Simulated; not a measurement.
All numbers below come from DFT PBE, scalar-relativistic, plane waves, PAW. All cells share a 420 eV cutoff and Γ-centred k meshes spaced at most about 0.3 Å⁻¹ (about 0.25 or finer for metals, 2π included). No spin polarisation.

These are static total energies at zero pressure.

Compare these two cells of Mg2Si3N, each relaxed at this level.

A.

```
CELL_PARAMETERS angstrom
3.75020 0.00000 0.00000
0.00000 3.65809 0.00000
-0.23191 0.00000 7.43103
ATOMIC_POSITIONS crystal
Mg 0.58679 0.50000 0.34170
Mg 0.99781 0.00000 0.07492
Si 0.49873 0.50000 0.86543
Si 0.10342 0.00000 0.47109
Si 0.60512 0.00000 0.67002
N 0.70814 0.50000 0.07685
```

B.

```
CELL_PARAMETERS angstrom
3.87125 0.00000 0.00000
-1.93563 3.35260 0.00000
0.00000 0.00000 8.03710
ATOMIC_POSITIONS crystal
Mg 0.33333 0.66667 0.65012
Mg 0.33333 0.66667 0.24129
Si 0.66667 0.33333 0.38843
Si 0.66667 0.33333 0.06328
Si 0.00000 0.00000 0.93425
N 0.00000 0.00000 0.72265
```

Question: Which is lower in energy, and by how much?

Answer: A is lower, by 110 meV/atom. A has space group Pm (No. 6), 17.0 Å³/atom and no gap on its mesh; B has space group P3m1 (No. 156), 17.4 Å³/atom and no gap. Counting Mg or Si atoms around N (for each partner element, those within 1.25 times its shortest distance or 1.15 times the sum of covalent radii, where it is the nearest in units of that sum or under 1.3; a plus sign parts groups by distance over the sum of covalent radii), A has N 4 and B has N 1+3. A and B both hold Si–Si nets. In A, around Mg on its first site lie 1 N at 2.03 Å and 4 Si at 2.77–2.81 Å; Si on its first site is surrounded by 1 N at 1.74 Å and 2 Si at 2.38 Å; N has 1 Si at 1.74 Å and 3 Mg at 2.03–2.13 Å; 3 more sites not described. In B, Mg on its first site is surrounded by 3 N at 2.31 Å; around Si on its first site lie 3 Mg at 2.53 Å and 1 Si at 2.61 Å; N has 1 Si at 1.70 Å and 3 Mg at 2.31 Å; 3 more sites not described. Both come from invented guesses. The lowest form computed isn't among them: it has space group P-3m1 (No. 164), 15.3 Å³/atom and lies 27 meV/atom below the best shown.

Cells relaxed within their symmetry can be saddle points. Some candidate types were left out of the draw beforehand, so a known form may be missing.
